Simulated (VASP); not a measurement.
# Si4HO8 (a cell with a defect) in VASP: settings compared

The runs below take Si4HO8 (a cell with a defect) through single point, with PBE+D3(BJ), r2SCAN.

Everything below comes from runs of VASP 6.6.1. Logs are shortened: lines on timing, memory, paths and dates and some standing lists are left out, and cuts for length are marked.

### Step 1. The crystal as given

The cell holds a defect, 26 atoms: a = 7.400 Å, b = 7.400 Å, c = 7.400 Å, α = 90.00°, β = 90.00°, γ = 90.00°.

The cell was built by a generator and needn't be a form met in nature.

### Step 2. Single point, PBE+D3(BJ)

File INCAR:

```
SYSTEM = Si4HO8
  PREC = Accurate
  ENCUT = 450
  EDIFF = 1E-6
  ISMEAR = 0
  SIGMA = 0.02
  LREAL = .False.
  LASPH = .True.
  NELM = 100
  ALGO = Fast
  ISIF = 2
  LWAVE = .False.
  LCHARG = .True.
  GGA = PE
  IVDW = 12
  LELF = .True.
  LVHAR = .True.
  NBANDS = 84
```

File KPOINTS:

```
regular mesh
0
Gamma
  2 2 2
  0 0 0
```

File POSCAR:

```
Si4HO8
1.0
    7.4000000000      0.0000000000      0.0000000000
    0.0000000000      7.4000000000      0.0000000000
    0.0000000000      0.0000000000      7.4000000000
Si O H
8 16 2
Direct
    0.0000000000      0.0000000000      0.0000000000
    0.0000000000      0.5000000000      0.5000000000
    0.5000000000      0.5000000000      0.0000000000
    0.5000000000      0.0000000000      0.5000000000
    0.7500000000      0.2500000000      0.7500000000
    0.2500000000      0.2500000000      0.2500000000
    0.2500000000      0.7500000000      0.7500000000
    0.7500000000      0.7500000000      0.2500000000
    0.1250000000      0.1250000000      0.1250000000
    0.8750000000      0.3750000000      0.6250000000
    0.3750000000      0.6250000000      0.8750000000
    0.6250000000      0.8750000000      0.3750000000
    0.3750000000      0.8750000000      0.6250000000
    0.8750000000      0.6250000000      0.3750000000
    0.6250000000      0.3750000000      0.8750000000
    0.1250000000      0.6250000000      0.6250000000
    0.8750000000      0.8750000000      0.1250000000
    0.3750000000      0.1250000000      0.3750000000
    0.3750000000      0.3750000000      0.1250000000
    0.8750000000      0.1250000000      0.8750000000
    0.6250000000      0.1250000000      0.6250000000
    0.1250000000      0.8750000000      0.8750000000
    0.1250000000      0.3750000000      0.3750000000
    0.6250000000      0.6250000000      0.1250000000
    0.4418918900      0.5000000000      0.5000000000
    0.5581081100      0.5000000000      0.5000000000
```

Potentials or basis: VASP PAW PBE potentials, release 64 (Si, O, H).

Run with:

```sh
cat potpaw_PBE.64/Si/POTCAR potpaw_PBE.64/O/POTCAR potpaw_PBE.64/H/POTCAR > POTCAR
mpirun -np 1 vasp_std > vasp.out
```

OUTCAR:

```text
SYSTEM = Si4HO8
   PREC = Accurate
   ENCUT = 450
   EDIFF = 1E-6
   ISMEAR = 0
   LREAL = .False.
   LASPH = .True.
   NELM = 100
   ISIF = 2
   GGA = PE
   IVDW = 12
 IVDW          = 12

 ion  position               nearest neighbor table
   1  0.000  0.000  0.000-   9 1.60  17 1.60  20 1.60  22 1.60
   2  0.000  0.500  0.500-  10 1.60  14 1.60  16 1.60  23 1.60
   3  0.500  0.500  0.000-  11 1.60  15 1.60  19 1.60  24 1.60
   4  0.500  0.000  0.500-  12 1.60  13 1.60  18 1.60  21 1.60
   5  0.750  0.250  0.750-  10 1.60  15 1.60  20 1.60  21 1.60
   6  0.250  0.250  0.250-   9 1.60  18 1.60  19 1.60  23 1.60
   7  0.250  0.750  0.750-  11 1.60  13 1.60  16 1.60  22 1.60
   8  0.750  0.750  0.250-  12 1.60  14 1.60  17 1.60  24 1.60
   9  0.125  0.125  0.125-   1 1.60   6 1.60
  10  0.875  0.375  0.625-   2 1.60   5 1.60
  11  0.375  0.625  0.875-   3 1.60   7 1.60
  12  0.625  0.875  0.375-   4 1.60   8 1.60
  13  0.375  0.875  0.625-   4 1.60   7 1.60
  14  0.875  0.625  0.375-   2 1.60   8 1.60
[... 8 lines left out ...]
  23  0.125  0.375  0.375-   2 1.60   6 1.60
  24  0.625  0.625  0.125-   3 1.60   8 1.60
  25  0.442  0.500  0.500-  26 0.86
  26  0.558  0.500  0.500-  25 0.86

  LATTYP: Found a simple cubic cell.
 ALAT       =     7.4000000000

  Lattice vectors:

 A1 = (   7.4000000000,   0.0000000000,   0.0000000000)
 A2 = (   0.0000000000,   7.4000000000,   0.0000000000)
 A3 = (   0.0000000000,   0.0000000000,   7.4000000000)

Analysis of symmetry for initial positions (statically):
=====================================================================
 Subroutine PRICEL returns:
 Original cell was already a primitive cell.

 Routine SETGRP: Setting up the symmetry group for a
 simple cubic supercell.

 Subroutine GETGRP returns: Found  8 space group operations
 (whereof  8 operations were pure point group operations)
 out of a pool of 48 trial point group operations.

The static configuration has the point symmetry D_2d.

Analysis of symmetry for dynamics (positions and initial velocities):
=====================================================================
 Subroutine PRICEL returns:
 Original cell was already a primitive cell.

 Routine SETGRP: Setting up the symmetry group for a
 simple cubic supercell.

 Subroutine GETGRP returns: Found  8 space group operations
 (whereof  8 operations were pure point group operations)
 out of a pool of 48 trial point group operations.

The dynamic configuration has the point symmetry D_2d.

 Subroutine INISYM returns: Found  8 space group operations
[... 134 lines left out ...]
   POTIM  = 0.5000    time-step for ionic-motion
   TEBEG  =    0.0;   TEEND  =   0.0 temperature during run
   PSTRESS=    0.0 pullay stress
   NELECT =     130.0000    total number of electrons
   NUPDOWN=      -1.0000    fix difference up-down
   EMIN   =  10.00;   EMAX   =-10.00  energy-range for DOS
   EFERMI =   0.00;   METHOD = LEGACY
   ISMEAR =     0;   SIGMA  =   0.02  broadening in eV -4-tet -1-fermi 0-gaus
   EFERMI_NEDOS =   21; number of points for ismear=-14 and -15
   IALGO  =     68    algorithm
   IMIX   =      4    mixing-type and parameters
     AMIX     =   0.40;   BMIX     =  1.00
     AMIX_MAG =   1.60;   BMIX_MAG =  1.00
  volume/ion in A,a.u.               =      15.59       105.18
  Fermi-wavevector in a.u.,A,eV,Ry     =   1.120704  2.117823 17.088609  1.255977
  Thomas-Fermi vector in A             =   2.257352
   LORBIT       =      0    0 simple, 1 ext, 2 COOP (PROOUT), +10 PAW based schemes
   GGA     = PE    functional components
   LHFCALC =     F    Hartree Fock is set to
   AEXX    =    0.0000 exact exchange contribution
   IVDW    =    12    specifies the selected vdW correction
   LEPSILON=     F    determine dielectric tensor
   LRPA    =     F    only Hartree local field effects (RPA)
 non-spin polarized calculation
 RMM-DIIS sequential band-by-band and
 Gauss-broadening in eV      SIGMA  =   0.02
  energy-cutoff  :      450.00
  volume of cell :      405.22
 maximum number of plane-waves:      8836
 NGX is ok and might be reduce to    54
   NGX = 25   NGY = 25   NGZ = 25

 number of electron     129.9999973 magnetization

 Free energy of the ion-electron system (eV)
  ---------------------------------------------------
  ext. energy  EPLUGINS =         0.00000000
  ---------------------------------------------------
  free energy    TOTEN  =      -196.10673770 eV

  energy without entropy =     -196.10673770  energy(sigma->0) =     -196.10673770

 E-fermi :  -0.5976     XC(G=0):  -7.6555

 val. band max:       -0.7397331978   @ k =   0.5000   0.5000   0.5000
 cond. band min:       4.9597547816   @ k =   0.0000   0.0000   0.0000
 fundamental gap:      5.6994879795
 Fermi energy:        -0.5975900115

 k-point     1 :       0.0000    0.0000    0.0000
  band No.  band energies     occupation
      1     -20.2241      2.00000
      2     -19.3987      2.00000
      3     -19.3643      2.00000
      4     -19.3634      2.00000
      5     -19.3634      2.00000
      6     -19.3517      2.00000
[... 469 lines left out ...]
     76       7.7889      0.00000
     77       8.5771      0.00000
 [bands above 77 left out]

------------------------ aborting loop because EDIFF is reached ----------------------------------------

 Edisp (eV)   -2.61980

 E8    (eV) :    -0.8503

  FORCE on cell =-STRESS in cart. coord.  units (eV):
  Direction    XX          YY          ZZ          XY          YZ          ZX
  --------------------------------------------------------------------------------------
  -------------------------------------------------------------------------------------
  Total       3.59065     5.37236     5.37236     0.00000     0.00000     0.00000
  in kB      14.19675    21.24125    21.24125     0.00000     0.00000     0.00000
  external pressure =       18.89 kB  Pullay stress =        0.00 kB

 VOLUME and BASIS-vectors are now :
 -----------------------------------------------------------------------------
  energy-cutoff  :      450.00
  volume of cell :      405.22
      direct lattice vectors                 reciprocal lattice vectors
     7.400000000  0.000000000  0.000000000     0.135135135  0.000000000  0.000000000
     0.000000000  7.400000000  0.000000000     0.000000000  0.135135135  0.000000000
     0.000000000  0.000000000  7.400000000     0.000000000  0.000000000  0.135135135

 POSITION                                       TOTAL-FORCE (eV/Angst)
 -----------------------------------------------------------------------------------
      0.00000      0.00000      0.00000         0.000000      0.000000      0.000000
      0.00000      3.70000      3.70000         0.000000      0.000000      0.000000
      3.70000      3.70000      0.00000         0.000000      0.000000      0.000000
      3.70000      0.00000      3.70000         0.000000      0.000000      0.000000
      5.55000      1.85000      5.55000        -0.096152     -0.048662      0.048662
      1.85000      1.85000      1.85000         0.096152     -0.048662     -0.048662
[... 18 lines left out ...]
      3.27000      3.70000      3.70000         1.926608      0.000000      0.000000
      4.13000      3.70000      3.70000        -1.926608      0.000000      0.000000
 -----------------------------------------------------------------------------------
    total drift:                               -0.000000      0.000000      0.000000

  FREE ENERGIE OF THE ION-ELECTRON SYSTEM (eV)
  ---------------------------------------------------
  free  energy   TOTEN  =      -198.7265421290 eV

  energy  without entropy=     -198.7265421290  energy(sigma->0) =     -198.72654213
```

OSZICAR:

```text
N       E                     dE             d eps       ncg     rms          rms(c)
DAV:   1     0.882993564356E+03    0.88299E+03   -0.60395E+04  1008   0.123E+03
DAV:   2    -0.140082258623E+03   -0.10231E+04   -0.99505E+03  1300   0.317E+02
DAV:   3    -0.222624728523E+03   -0.82542E+02   -0.82241E+02  1152   0.979E+01
DAV:   4    -0.223954019724E+03   -0.13293E+01   -0.13260E+01  1248   0.134E+01
DAV:   5    -0.223981883473E+03   -0.27864E-01   -0.27844E-01  1208   0.186E+00    0.431E+01
RMM:   6    -0.195730097999E+03    0.28252E+02   -0.10328E+02  1162   0.319E+01    0.188E+01
RMM:   7    -0.196160560065E+03   -0.43046E+00   -0.13845E+01  1231   0.103E+01    0.785E+00
RMM:   8    -0.196061993892E+03    0.98566E-01   -0.10516E+00  1223   0.406E+00    0.199E+00
RMM:   9    -0.196098370920E+03   -0.36377E-01   -0.28843E-01  1229   0.217E+00    0.801E-01
RMM:  10    -0.196118400881E+03   -0.20030E-01   -0.23238E-01  1227   0.140E+00    0.755E-01
RMM:  11    -0.196105922873E+03    0.12478E-01   -0.58246E-02  1224   0.838E-01    0.627E-02
RMM:  12    -0.196108047812E+03   -0.21249E-02   -0.17875E-02  1233   0.479E-01    0.236E-01
RMM:  13    -0.196106760305E+03    0.12875E-02   -0.23798E-03  1246   0.165E-01    0.905E-02
RMM:  14    -0.196106708346E+03    0.51959E-04   -0.14608E-03  1242   0.118E-01    0.186E-02
RMM:  15    -0.196106738476E+03   -0.30131E-04   -0.17165E-04  1273   0.363E-02    0.207E-02
RMM:  16    -0.196106736957E+03    0.15193E-05   -0.67479E-05  1244   0.227E-02    0.705E-03
RMM:  17    -0.196106737704E+03   -0.74712E-06   -0.75168E-06  1007   0.837E-03
   1 F= -.19872654E+03 E0= -.19872654E+03  d E =-.163082E-24
```

stdout:

```text
POSCAR found type information on POSCAR SiO H
 POSCAR found :  3 types and      26 ions
 scaLAPACK will be used
 -----------------------------------------------------------------------------
|                                                                             |
|                                                                             |
|     You have a (more or less) 'large supercell' and for larger cells it     |
|     might be more efficient to use real-space projection operators.         |
|     Therefore, try LREAL= Auto in the INCAR file.                           |
|     Mind: For very accurate calculation, you might also keep the            |
|     reciprocal projection scheme (i.e. LREAL=.FALSE.).                      |
|                                                                             |
 -----------------------------------------------------------------------------

 LDA part: xc-table for (Slater+PW92), standard interpolation
 POSCAR, INCAR and KPOINTS ok, starting setup
 FFT: planning ... GRIDC
 FFT: planning ... GRID_SOFT
 FFT: planning ... GRID
 WAVECAR not read
 entering main loop
```

It took 4.3 min on 1 thread of Intel Xeon Platinum 8488C (Sapphire Rapids), shared host; peak memory 0.44 GiB.

What came out:

```
Free energy                : -198.7265 eV
Largest force              : 1.927 eV/Å
Band gap on the k mesh     : 5.70 eV, indirect (least direct gap 5.72 eV)
Dispersion energy per atom : -0.101 eV
```

Forces on the atoms (eV/Å):
```
Si   0.000  0.000  0.000
Si   0.000  0.000  0.000
Si   0.000  0.000  0.000
Si   0.000  0.000  0.000
Si  -0.096 -0.049  0.049
Si   0.096 -0.049 -0.049
Si   0.096  0.049  0.049
Si  -0.096  0.049 -0.049
O   -0.010  0.006  0.006
O    0.037  0.031 -0.031
O   -0.036  0.016  0.033
O    0.036  0.033 -0.016
O   -0.036  0.033  0.016
O    0.037 -0.031  0.031
O    0.036 -0.016  0.033
O   -0.037 -0.031 -0.031
O    0.010 -0.006  0.006
O   -0.036 -0.033 -0.016
O   -0.036 -0.016 -0.033
O    0.010  0.006 -0.006
O    0.036 -0.033  0.016
O   -0.010 -0.006 -0.006
O   -0.037  0.031  0.031
O    0.036  0.016 -0.033
H    1.927  0.000  0.000
H   -1.927  0.000  0.000
```

Caveat: the k mesh is coarse (spacing up to 0.42 Å⁻¹), so the values aren't converged; the cutoff is under 1.25 times the usual one of these potentials, so pressure, stress and relaxed cells hold a basis-set (Pulay) error.

### Step 3. Single point, r2SCAN

Edit INCAR of step 2 so:

```diff
@@ -9,3 +9,3 @@
   NELM = 100
-  ALGO = Fast
+  ALGO = Normal
   ISIF = 2
@@ -13,4 +13,4 @@
   LCHARG = .True.
-  GGA = PE
-  IVDW = 12
+  METAGGA = R2SCAN
+  LMIXTAU = .True.
   LELF = .True.
```

KPOINTS is that of step 2.

POSCAR is that of step 2.

Potentials or basis: VASP PAW PBE potentials, release 64 (Si, O, H).

Run with:

```sh
cat potpaw_PBE.64/Si/POTCAR potpaw_PBE.64/O/POTCAR potpaw_PBE.64/H/POTCAR > POTCAR
mpirun -np 1 vasp_std > vasp.out
```

Run time: 16 min. Hardware: 1 thread of Intel Xeon Platinum 8488C (Sapphire Rapids), shared host; peak memory 0.47 GiB.

The run converged. Its results:

- Free energy: -244.8012 eV
- Largest force: 2.992 eV/Å
- Band gap on the k mesh: 6.29 eV, indirect (least direct gap 6.31 eV)

Forces on the atoms (eV/Å):
```
Si   0.000  0.000  0.000
Si   0.000  0.000  0.000
Si   0.000  0.000  0.000
Si   0.000  0.000  0.000
Si  -0.098 -0.051  0.051
Si   0.098 -0.051 -0.051
Si   0.098  0.051  0.051
Si  -0.098  0.051 -0.051
O   -0.010  0.007  0.007
O    0.032  0.034 -0.034
O   -0.036  0.015  0.029
O    0.036  0.029 -0.015
O   -0.036  0.029  0.015
O    0.032 -0.034  0.034
O    0.036 -0.015  0.029
O   -0.032 -0.034 -0.034
O    0.010 -0.007  0.007
O   -0.036 -0.029 -0.015
O   -0.036 -0.015 -0.029
O    0.010  0.007 -0.007
O    0.036 -0.029  0.015
O   -0.010 -0.007 -0.007
O   -0.032  0.034  0.034
O    0.036  0.015 -0.029
H    2.992  0.000  0.000
H   -2.992  0.000  0.000
```

Levels at points of the mesh, in eV from the valence-band top:
```csv
k point,band 61,band 62,band 63,band 64,band 65,band 66,band 67,band 68,band 69,band 70
"(0.00, 0.00, 0.00)",-0.69,-0.69,-0.02,-0.02,-0.02,6.29,8.10,8.80,8.80,8.92
"(0.50, 0.00, 0.00)",-0.47,-0.42,-0.42,-0.37,-0.37,6.81,7.43,8.62,9.14,9.14
"(0.00, 0.50, 0.00)",-0.49,-0.41,-0.40,-0.38,-0.38,7.00,7.42,8.30,9.13,9.24
"(0.50, 0.50, 0.00)",-0.75,-0.28,-0.28,-0.26,-0.25,7.39,7.81,7.87,8.47,8.97
"(0.00, 0.50, 0.50)",-0.75,-0.29,-0.29,-0.25,-0.24,7.79,7.79,7.88,8.42,8.45
"(0.50, 0.50, 0.50)",-1.02,-0.03,-0.03,-0.02,0.00,7.65,8.33,8.33,8.49,8.56
```

Caveat: the k mesh is coarse (spacing up to 0.42 Å⁻¹), so the values aren't converged; the cutoff is under 1.25 times the usual one of these potentials, so pressure, stress and relaxed cells hold a basis-set (Pulay) error; the PAW data sets were made with another functional, which shifts forces and pressure a little.
